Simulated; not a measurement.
Suppose Cu4Ru takes space group R-3m (No. 166), with Cu on 6c and 6c; Ru on 3a. This trial cell of Cu4Ru was written down by chemical analogy.

Computed with DFT PBE, scalar-relativistic, plane waves, PAW. Cutoff 420 eV, Γ-centred mesh, Gaussian smearing, no spin polarisation.

Formation energies are uncorrected and refer to the elements' standard structures at the same level.

Question: Give the relaxed lattice parameters and positions.

Answer:

Space group R-3m:H (No. 166). a = 2.614 Å, b = 2.614 Å, c = 31.683 Å, α = 90.00°, β = 90.00°, γ = 120.00°
```tsv
atom	site	symmetry	x	y	z
Cu	6c	3m	0.3333	0.6667	0.8660
Cu	6c	3m	0.6667	0.3333	0.9311
Ru	3a	-3m	0.0000	0.0000	0.0000
```

Cu on its first site has 12 Cu at 2.56–2.61 Å; Cu on its second site is surrounded by 9 Cu at 2.56–2.61 Å and 3 Ru at 2.65 Å; Ru has 6 Ru at 2.61 Å and 6 Cu at 2.65 Å. Another local minimum with the same sites may exist.

Question: Where does its energy lie, and is it a metal?

Answer: The formation energy is +0.13 eV/atom and the gap on the 12×12×12 mesh of the 5-atom cell is 0 eV (a metal). It can't be a ground state, since the elements alone are lower.

The last run used Gaussian smearing of 0.10 eV. Symmetry constrained the relaxation, so the result can be a saddle point. Another cell of the same search, in P-3m1, lies 67 meV/atom lower, so this cell isn't the stable form at this level.

Wall-clock times, where recorded: PBE single point (5 atoms), 27 s; PBE cell relaxation (3 runs, 5 to 15 atoms), 33 s to 4.8 min each. They ran on one thread of Arm Neoverse V2. Launch command: `dft run input.yaml --threads 1 --pin off --max-ram 2560MiB --backend cpu --events-out ev --progress --plain --runs-dir out`. This isn't a like-for-like benchmark. The hosts were shared, and the program was a development build.
